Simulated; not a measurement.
The cell below belongs to a search over invented structures; it isn't taken from experiment.

Input and command of a plane-wave DFT calculation:

```yaml
crystal:
  lattice:
    - [3.60832863, 0.0, 0.0]
    - [0.0, 4.05856056, 0.0]
    - [0.0, 0.0, 10.22709322]
  atoms:
    - { symbol: Zn, position: [0.0, 0.5, 0.85602885] }
    - { symbol: Zn, position: [0.0, 0.0, 0.14162286] }
    - { symbol: Zn, position: [0.5, 0.0, 0.64619672] }
    - { symbol: Cd, position: [0.5, 0.5, 0.35458091] }
    - { symbol: S, position: [0.5, 0.5, 0.09252875] }
    - { symbol: S, position: [0.0, 0.5, 0.59422177] }
    - { symbol: S, position: [0.0, 0.0, 0.40616325] }
    - { symbol: S, position: [0.5, 0.0, 0.90865785] }
basis:
  ecutwfc: 420
kpoints:
  mp_grid: { grid: [3, 3, 2] }
hamiltonian:
  xc: pbe
scf:
  occupations: { method: gaussian, width: 0.15 }
  lower_state_search: "off"
output:
  forces: true
  stress: true
  eigenvalues: true
relax:
  adjacent_minimum: "off"
  f_tol: 0.08
  max_steps: 16
  cell: { stress_tol: 0.8 }
```

```bash
dft run input.yaml --threads 1 --pin off --max-ram 2560MiB --backend cpu --events-out ev --progress --plain --runs-dir out
```

Processor: Intel(R) Xeon(R) Platinum 8259CL CPU @ 2.50GHz (Skylake/Cascade Lake), 1 thread, on a host shared with other jobs.

Q: How long does it run, and how much memory does it take?

A: About 92 s, peak memory 0.46 GiB. It solves 48 bands at 8 k points (after reduction by symmetry) with about 3381 plane waves (on the last cell), in 99 SCF iterations over 13 ionic steps.
